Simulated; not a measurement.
Structure optimisation: bismuth, simple cubic

The calculation used DFT, revPBE, plane waves (420 eV) with PAW, scalar-relativistic. The PAW files were generated under PBE, with cores re-solved for the functional.

k-point mesh 10×10×10, Fermi-Dirac smearing 0.1 eV, no spin polarisation. Cell and atoms relax.

Starting structure:

```
CELL_PARAMETERS angstrom
3.25218 0.00000 0.00000
0.00000 3.25218 0.00000
0.00000 0.00000 3.25218
ATOMIC_POSITIONS crystal
Bi 0.00000 0.00000 0.00000
```

Problem. The pressure at the start is 2.0 GPa. By how much does the volume change?

Solution. From 34.40 to 35.96 Å³ per atom, 4.5 %. The final cell has a = 3.301 Å.

Problem. How much energy does the relaxation gain?

Solution. 9.3 meV per atom.

Timing: the revPBE relaxation behind this needed 1.8 s (wall time) on 2 threads (processor not recorded). The program was a development build.
